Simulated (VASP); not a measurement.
# YSb in VASP: one cell, several levels of theory

What does VASP give for zincblende YSb, under +0.9 % biaxial strain in x and y, free along z, the cell held fixed? Runs: PBE, r2SCAN. The results are then set beside those of the unnamed code for the same cell. This is a trial cell built on a prototype, not taken from a measured structure, and it needn't be the compound's ground state.

Code: VASP 6.6.1. PAW datasets, plane waves. No spin polarisation. The prototype was imposed, so other structures may be more stable.

## 1. The system as given

The cell comes from an earlier relaxation with r2SCAN in another program, then strained, with the atoms relaxed again.

Space group I-4m2 (No. 119), tetragonal; conventional cell a = 4.947 Å, c = 6.828 Å, 41.78 Å³ an atom. Near Y stand 4 Sb at 3.01 Å; near Sb stand 4 Y at 3.01 Å.

Structure file:

```
CELL_PARAMETERS angstrom
0.00000 3.49809 3.41399
3.49809 0.00000 3.41399
3.49809 3.49809 0.00000
ATOMIC_POSITIONS crystal
Y 0.00000 0.00000 0.00000
Sb 0.25000 0.25000 0.25000
```

## 2. Single point with PBE

Input file INCAR:

```
ENCUT = 520.000000
SIGMA = 0.020000
EDIFF = 1.00e-07
GGA = PE
PREC = Accurate
IBRION = -1
ISIF = 2
ISMEAR = -1
NBANDS = 15
NELM = 120
NSW = 0
LASPH = .TRUE.
LCHARG = .FALSE.
LWAVE = .FALSE.
LREAL = .FALSE.
```

Input file KPOINTS:

```
KPOINTS created by Atomic Simulation Environment
0
Gamma
6 6 6
0 0 0
```

Input file KPOINTS_OPT:

```
special points
6
Reciprocal
0.0000000000 0.0000000000 0.0000000000 1
-0.5000000000 -0.5000000000 0.0000000000 1
-0.3750000000 -0.3750000000 0.2500000000 1
-0.3750000000 0.0000000000 0.3750000000 1
0.0000000000 0.0000000000 0.5000000000 1
-0.5000000000 -0.2500000000 0.2500000000 1
```

Input file POSCAR:

```
Y  Sb
 1.0000000000000000
     0.0000000000000000    3.4980867034999998    3.4139874880000001
     3.4980867034999998    0.0000000000000000    3.4139874880000001
     3.4980867034999998    3.4980867034999998    0.0000000000000000
 Y   Sb
   1   1
Cartesian
  0.0000000000000000  0.0000000000000000  0.0000000000000000
  1.7490433517499997  1.7490433517499997  1.7069937439999998
```

The run uses the recommended PBE PAW datasets (16 valence electrons a neutral cell).

Started as:

```console
$ mpirun -np 1 vasp_std
```

Standard output, without the iteration lines:

```text
POSCAR found type information on POSCAR Y Sb
 POSCAR found :  2 types and       2 ions
 LDA part: xc-table for (Slater+PW92), standard interpolation
 POSCAR, INCAR and KPOINTS ok, starting setup
 FFT: planning ... GRIDC
 FFT: planning ... GRID_SOFT
 FFT: planning ... GRID
 WAVECAR not read
 entering main loop
 Start KPOINTS_OPT (optional k-point list driver)
k-point batch [1-6\6]
```

OSZICAR:

```text
N       E                     dE             d eps       ncg     rms          rms(c)
DAV:   1     0.550555233393E+02    0.55056E+02   -0.68030E+03   900   0.915E+02
DAV:   2    -0.900292246966E+01   -0.64058E+02   -0.59876E+02  1210   0.184E+02
DAV:   3    -0.127990214233E+02   -0.37961E+01   -0.37478E+01  1407   0.346E+01
DAV:   4    -0.129671683072E+02   -0.16815E+00   -0.16802E+00  1225   0.692E+00
DAV:   5    -0.129689448157E+02   -0.17765E-02   -0.17764E-02  1355   0.757E-01    0.217E+01
DAV:   6    -0.118892737511E+02    0.10797E+01   -0.15631E+00  1054   0.606E+00    0.164E+01
DAV:   7    -0.118524361268E+02    0.36838E-01   -0.92813E-01  1225   0.470E+00    0.483E+00
DAV:   8    -0.118355253661E+02    0.16911E-01   -0.28247E-01  1026   0.291E+00    0.719E-01
DAV:   9    -0.118294986088E+02    0.60268E-02   -0.17290E-02   984   0.843E-01    0.263E-01
DAV:  10    -0.118292810472E+02    0.21756E-03   -0.41450E-03  1189   0.347E-01    0.251E-01
DAV:  11    -0.118293930915E+02   -0.11204E-03   -0.52366E-04  1006   0.180E-01    0.121E-01
DAV:  12    -0.118293872730E+02    0.58185E-05   -0.25722E-05  1332   0.334E-02    0.351E-02
DAV:  13    -0.118293914221E+02   -0.41491E-05   -0.58228E-05  1196   0.435E-02    0.157E-02
DAV:  14    -0.118293908436E+02    0.57853E-06   -0.59596E-06  1152   0.150E-02    0.145E-02
DAV:  15    -0.118293897746E+02    0.10689E-05   -0.34360E-06  1126   0.106E-02    0.392E-03
DAV:  16    -0.118293897537E+02    0.20891E-07   -0.29383E-07  1061   0.335E-03
   1 F= -.11829390E+02 E0= -.11829390E+02  d E =-.190818E-13
       N       E                     dE             ncg
DAV:   1     0.150355890287E+03   -0.33082E+04      180
DAV:   2    -0.210767465072E+03   -0.36112E+03      236
DAV:   3    -0.232033874317E+03   -0.21266E+02      283
DAV:   4    -0.232775505394E+03   -0.74163E+00      224
DAV:   5    -0.232797721576E+03   -0.22216E-01      290
DAV:   6    -0.232797917332E+03   -0.19576E-03      230
DAV:   7    -0.232797921239E+03   -0.39069E-05      283
DAV:   8    -0.232797921275E+03   -0.36183E-07      190
```

The lines after F= are the extra pass for the points of KPOINTS_OPT, at fixed density; their E is not a total energy.

Parts of OUTCAR:

```text
k-points           NKPTS =     30   k-points in BZ     NKDIM =     30   number of bands    NBANDS=     15

   NELECT =      16.0000    total number of electrons

   dimension x,y,z NGX =    36 NGY =   36 NGZ =   40
   dimension x,y,z NGXF=    72 NGYF=   72 NGZF=   80

  energy-cutoff  :      520.00
  volume of cell :       83.55
      direct lattice vectors                 reciprocal lattice vectors
     0.000000000  3.498086703  3.413987488    -0.142935279  0.142935279  0.146456307
     3.498086703  0.000000000  3.413987488     0.142935279 -0.142935279  0.146456307
     3.498086703  3.498086703  0.000000000     0.142935279  0.142935279 -0.146456307

 k-points in reciprocal lattice and weights: KPOINTS created by Atomic Simulation Env
   0.00000000  0.00000000  0.00000000       0.005
   0.16666667 -0.00000000  0.00000000       0.037
   0.33333333 -0.00000000  0.00000000       0.037
   0.50000000  0.00000000  0.00000000       0.019
   0.16666667  0.16666667  0.00000000       0.009
   0.33333333  0.16666667  0.00000000       0.037
   0.50000000  0.16666667  0.00000000       0.037
  -0.33333333  0.16666667  0.00000000       0.037
[... 22 more k-points ...]

 E-fermi :   2.2687

 k-point     1 :       0.0000    0.0000    0.0000
  band No.  band energies     occupation
      1     -40.7260      2.00000
      2     -20.6913      2.00000
      3     -20.6815      2.00000
      4     -20.6815      2.00000
      5      -6.2238      2.00000
      6       1.1442      2.00000
      7       1.1442      2.00000
      8       1.1789      2.00000
      9       4.3663      0.00000
     10       4.4283      0.00000
     11       4.5408      0.00000
     12       7.7751      0.00000
     13       7.7751      0.00000
     14       7.9048      0.00000
     15       8.7825      0.00000

 k-point     2 :       0.1667   -0.0000    0.0000
  band No.  band energies     occupation
      1     -40.7257      2.00000
      2     -20.6961      2.00000
      3     -20.6859      2.00000
      4     -20.6828      2.00000
      5      -6.0966      2.00000
      6       0.7391      2.00000
      7       1.2057      2.00000
      8       1.2426      2.00000
      9       4.2910      0.00000
     10       4.3731      0.00000
     11       5.2514      0.00000
     12       6.7346      0.00000
     13       7.5808      0.00000
     14       7.6291      0.00000
     15       8.4000      0.00000

 k-point     3 :       0.3333   -0.0000    0.0000
  band No.  band energies     occupation
      1     -40.7252      2.00000
      2     -20.7102      2.00000
      3     -20.6900      2.00000
      4     -20.6853      2.00000
      5      -5.8252      2.00000
      6       0.1915      2.00000
      7       1.3042      2.00000
      8       1.3723      2.00000
      9       4.3882      0.00000
     10       4.4146      0.00000
     11       5.0889      0.00000
     12       6.2507      0.00000
     13       6.6621      0.00000
     14       6.7180      0.00000
     15       8.7532      0.00000

 k-point     4 :       0.5000    0.0000    0.0000
  band No.  band energies     occupation
      1     -40.7249      2.00000
      2     -20.7179      2.00000
      3     -20.6913      2.00000
      4     -20.6866      2.00000
      5      -5.6798      2.00000
      6      -0.0071      2.00000
      7       1.3378      2.00000
      8       1.4226      2.00000
      9       4.4510      0.00000
     10       4.6528      0.00000
     11       4.6689      0.00000
     12       5.9920      0.00000
     13       6.0265      0.00000
     14       6.3569      0.00000
     15       9.9417      0.00000

 k-point     5 :       0.1667    0.1667    0.0000
  band No.  band energies     occupation
      1     -40.7256      2.00000
      2     -20.6996      2.00000
      3     -20.6845      2.00000
      4     -20.6845      2.00000
      5      -6.0509      2.00000
      6       0.6515      2.00000
      7       1.2287      2.00000
      8       1.2287      2.00000
      9       4.0442      0.00000
     10       4.5076      0.00000
     11       5.5707      0.00000
     12       7.0123      0.00000
     13       7.0123      0.00000
     14       7.3829      0.00000
     15       8.1804      0.00000

[... the tables of k-points 6 to 30 left out ...]

  Total        0.1010823      0.1010823      0.1345322      0.0000000      0.0000000      0.0000000
  in kB        1.9383511      1.9383511      2.5797873      0.0000000      0.0000000      0.0000000
  external PRESSURE =       2.1521632 kB  Pullay stress =       0.0000000 kB

 POSITION                                       TOTAL-FORCE (eV/Angst)
 -----------------------------------------------------------------------------------
      0.00000      0.00000      0.00000        -0.000000      0.000000     -0.000000
      1.74904      1.74904      1.70699         0.000000     -0.000000      0.000000
 -----------------------------------------------------------------------------------
    total drift:                                0.000000      0.000000      0.000000

  FREE ENERGIE OF THE ION-ELECTRON SYSTEM (eV)
  ---------------------------------------------------
  free  energy   TOTEN  =       -11.8293897537 eV

  energy  without entropy=      -11.8293897537  energy(sigma->0) =      -11.82938975
```

Hardware: 1 MPI rank of Intel Xeon 6975P-C, shared host.

The levels at the points of KPOINTS_OPT are read from vasprun.xml.

Band energies at the special points (eV, zero at the top of v, the last band that the electrons fill by count):

```csv
point,v−1,v,c,c+1
Γ,-0.58,-0.54,2.64,2.71
X,-0.10,-0.10,1.44,2.60
U,-0.74,-0.17,1.58,2.84
K,-0.72,-0.10,1.58,2.81
L,-0.38,-0.30,2.73,2.93
W,-1.10,-0.13,1.47,2.64
```

Gap with PBE: 1.39 eV, direct ((0.50, 0.00, 0.50)). Pressure: 0.22 GPa; the forces vanish within 0.01 eV/Å.

## 3. r2SCAN at this geometry

Input file INCAR:

```
ENCUT = 520.000000
SIGMA = 0.010000
EDIFF = 1.00e-07
ALGO = Normal
METAGGA = R2SCAN
PREC = Accurate
IBRION = -1
ISIF = 2
ISMEAR = 0
NBANDS = 15
NELM = 120
NSW = 0
LASPH = .TRUE.
LCHARG = .FALSE.
LWAVE = .FALSE.
LREAL = .FALSE.
```

KPOINTS is that of step 2.

KPOINTS_OPT is that of step 2.

POSCAR is that of step 2.

Started as:

```console
$ mpirun -np 1 vasp_std
```

Printed to the terminal (iteration lines stand in OSZICAR):

```text
POSCAR found type information on POSCAR Y Sb
 POSCAR found :  2 types and       2 ions
 -----------------------------------------------------------------------------
|                                                                             |
|                                                                             |
|     You enforced a specific xc type in the INCAR file but a different       |
|     I HOPE YOU KNOW WHAT YOU ARE DOING!                                     |
|                                                                             |
 -----------------------------------------------------------------------------

 LDA part: xc-table for (None), standard interpolation
 POSCAR, INCAR and KPOINTS ok, starting setup
 FFT: planning ... GRIDC
 FFT: planning ... GRID_SOFT
 FFT: planning ... GRID
 WAVECAR not read
 entering main loop
 Start KPOINTS_OPT (optional k-point list driver)
k-point batch [1-6\6]
```

OSZICAR:

```text
N       E                     dE             d eps       ncg     rms          rms(c)
DAV:   1     0.181040003924E+02    0.18104E+02   -0.69790E+03   900   0.940E+02
DAV:   2    -0.478105122980E+02   -0.65915E+02   -0.61581E+02  1209   0.190E+02
DAV:   3    -0.520365444676E+02   -0.42260E+01   -0.41297E+01  1452   0.362E+01
DAV:   4    -0.522242946690E+02   -0.18775E+00   -0.18753E+00  1168   0.750E+00
DAV:   5    -0.522275573322E+02   -0.32627E-02   -0.32625E-02  1298   0.941E-01    0.225E+01
DAV:   6    -0.477827188176E+02    0.44448E+01   -0.25951E+00  1250   0.945E+00    0.160E+01
DAV:   7    -0.477616469608E+02    0.21072E-01   -0.18279E+00  1138   0.751E+00    0.478E+00
DAV:   8    -0.476964584634E+02    0.65188E-01   -0.15857E-01   998   0.256E+00    0.180E+00
DAV:   9    -0.476879819767E+02    0.84765E-02   -0.68032E-02  1110   0.149E+00    0.400E-01
DAV:  10    -0.476879616943E+02    0.20282E-04   -0.25581E-03  1075   0.349E-01    0.933E-02
DAV:  11    -0.476881353916E+02   -0.17370E-03   -0.22714E-04  1166   0.115E-01    0.524E-02
DAV:  12    -0.476881795620E+02   -0.44170E-04   -0.62714E-05   991   0.648E-02    0.192E-02
DAV:  13    -0.476881813962E+02   -0.18342E-05   -0.49251E-06  1288   0.144E-02    0.104E-02
DAV:  14    -0.476881812168E+02    0.17939E-06   -0.21271E-07   993   0.280E-03    0.371E-03
DAV:  15    -0.476881810324E+02    0.18440E-06   -0.19076E-07  1006   0.316E-03    0.525E-04
DAV:  16    -0.476881810204E+02    0.11970E-07   -0.14154E-08   520   0.929E-04
   1 F= -.47688181E+02 E0= -.47688181E+02  d E =-.685145E-29
       N       E                     dE             ncg
DAV:   1     0.106993970767E+03   -0.33516E+04      180
DAV:   2    -0.273365383209E+03   -0.38036E+03      236
DAV:   3    -0.295661530532E+03   -0.22296E+02      291
DAV:   4    -0.296408599397E+03   -0.74707E+00      224
DAV:   5    -0.296429548611E+03   -0.20949E-01      283
DAV:   6    -0.296429792323E+03   -0.24371E-03      244
DAV:   7    -0.296429797510E+03   -0.51874E-05      283
DAV:   8    -0.296429797557E+03   -0.47171E-07      206
```

From OUTCAR:

```text
k-points           NKPTS =     30   k-points in BZ     NKDIM =     30   number of bands    NBANDS=     15

   NELECT =      16.0000    total number of electrons

   dimension x,y,z NGX =    36 NGY =   36 NGZ =   40
   dimension x,y,z NGXF=    72 NGYF=   72 NGZF=   80

  energy-cutoff  :      520.00
  volume of cell :       83.55
      direct lattice vectors                 reciprocal lattice vectors
     0.000000000  3.498086703  3.413987488    -0.142935279  0.142935279  0.146456307
     3.498086703  0.000000000  3.413987488     0.142935279 -0.142935279  0.146456307
     3.498086703  3.498086703  0.000000000     0.142935279  0.142935279 -0.146456307

 k-points in reciprocal lattice and weights: KPOINTS created by Atomic Simulation Env
   0.00000000  0.00000000  0.00000000       0.005
   0.16666667 -0.00000000  0.00000000       0.037
   0.33333333 -0.00000000  0.00000000       0.037
   0.50000000  0.00000000  0.00000000       0.019
   0.16666667  0.16666667  0.00000000       0.009
   0.33333333  0.16666667  0.00000000       0.037
   0.50000000  0.16666667  0.00000000       0.037
  -0.33333333  0.16666667  0.00000000       0.037
[... 22 more k-points ...]

 E-fermi :   1.6018

 k-point     1 :       0.0000    0.0000    0.0000
  band No.  band energies     occupation
      1     -42.3093      2.00000
      2     -21.6124      2.00000
      3     -21.6029      2.00000
      4     -21.6029      2.00000
      5      -6.6624      2.00000
      6       0.9668      2.00000
      7       0.9668      2.00000
      8       1.0024      2.00000
      9       4.6042      0.00000
     10       4.6990      0.00000
     11       4.8851      0.00000
     12       8.0406      0.00000
     13       8.0406      0.00000
     14       8.1629      0.00000
     15       9.1360      0.00000

 k-point     2 :       0.1667   -0.0000    0.0000
  band No.  band energies     occupation
      1     -42.3090      2.00000
      2     -21.6178      2.00000
      3     -21.6075      2.00000
      4     -21.6043      2.00000
      5      -6.5307      2.00000
      6       0.5776      2.00000
      7       1.0290      2.00000
      8       1.0674      2.00000
      9       4.5211      0.00000
     10       4.6069      0.00000
     11       5.6065      0.00000
     12       7.0069      0.00000
     13       7.8618      0.00000
     14       7.9054      0.00000
     15       8.7260      0.00000

 k-point     3 :       0.3333   -0.0000    0.0000
  band No.  band energies     occupation
      1     -42.3083      2.00000
      2     -21.6336      2.00000
      3     -21.6116      2.00000
      4     -21.6071      2.00000
      5      -6.2497      2.00000
      6       0.0205      2.00000
      7       1.1319      2.00000
      8       1.2029      2.00000
      9       4.6185      0.00000
     10       4.6457      0.00000
     11       5.3041      0.00000
     12       6.6334      0.00000
     13       6.9044      0.00000
     14       6.9634      0.00000
     15       9.0825      0.00000

 k-point     4 :       0.5000    0.0000    0.0000
  band No.  band energies     occupation
      1     -42.3080      2.00000
      2     -21.6421      2.00000
      3     -21.6131      2.00000
      4     -21.6085      2.00000
      5      -6.0989      2.00000
      6      -0.1909      2.00000
      7       1.1697      2.00000
      8       1.2581      2.00000
      9       4.6679      0.00000
     10       4.9027      0.00000
     11       4.9213      0.00000
     12       6.1882      0.00000
     13       6.2278      0.00000
     14       6.7004      0.00000
     15      10.3051      0.00000

 k-point     5 :       0.1667    0.1667    0.0000
  band No.  band energies     occupation
      1     -42.3089      2.00000
      2     -21.6215      2.00000
      3     -21.6061      2.00000
      4     -21.6061      2.00000
      5      -6.4833      2.00000
      6       0.4982      2.00000
      7       1.0485      2.00000
      8       1.0485      2.00000
      9       4.2495      0.00000
     10       4.7616      0.00000
     11       5.9350      0.00000
     12       7.2637      0.00000
     13       7.2637      0.00000
     14       7.7078      0.00000
     15       8.4863      0.00000

[... the tables of k-points 6 to 30 left out ...]

  Total       -0.0226284     -0.0226284      0.0308798      0.0000000     -0.0000000      0.0000000
  in kB       -0.4339221     -0.4339221      0.5921511      0.0000000     -0.0000000      0.0000000
  external PRESSURE =      -0.0918977 kB  Pullay stress =       0.0000000 kB

 POSITION                                       TOTAL-FORCE (eV/Angst)
 -----------------------------------------------------------------------------------
      0.00000      0.00000      0.00000         0.000000      0.000000      0.000000
      1.74904      1.74904      1.70699        -0.000000     -0.000000     -0.000000
 -----------------------------------------------------------------------------------
    total drift:                                0.000001      0.000001     -0.000000

  FREE ENERGIE OF THE ION-ELECTRON SYSTEM (eV)
  ---------------------------------------------------
  free  energy   TOTEN  =       -47.6881810204 eV

  energy  without entropy=      -47.6881810204  energy(sigma->0) =      -47.68818102
```

Hardware: 1 MPI rank of Intel Xeon 6975P-C, shared host.

The levels at the points of KPOINTS_OPT are read from vasprun.xml.

Near the gap, in eV above the top of the last filled band v; c is the band after it:

```csv
point,v−1,v,c,c+1
Γ,-0.56,-0.52,3.08,3.17
X,-0.10,-0.10,1.73,3.07
U,-0.73,-0.16,1.89,3.25
K,-0.70,-0.08,1.89,3.22
L,-0.36,-0.27,3.14,3.38
W,-1.09,-0.14,1.78,3.01
```

The r2SCAN gap is 1.68 eV, direct at (0.50, 0.00, 0.50). The pressure is -0.01 GPa; the forces vanish within 0.01 eV/Å.

## 4. Results

```
 level  gap (eV)  pressure (GPa)  unnamed: gap (eV)  unnamed: pressure (GPa)
   PBE      1.39            0.22              1.40                    0.17
r2SCAN      1.68           -0.01              1.69                   -0.07
```

What this shows: The gap spans 1.39 eV (PBE) to 1.68 eV (r2SCAN). Spin-orbit coupling is left out, though the cell holds Sb (Z = 51); in an element this heavy it can shift bands and gaps by tenths of an eV. The two programs agree on the gap within 0.02 eV, far less than the spread between functionals. Datasets and cutoffs are each program's own. VASP's cell holds 16 valence electrons and the unnamed code's 26.

Wall time of the runs with 2 atoms in the input: PBE single point, 21 s; r2SCAN single point, 69 s. They ran on one MPI rank of Intel Xeon 6975P-C. Each time covers all that its run computed. The machines were shared, so the times are rough.
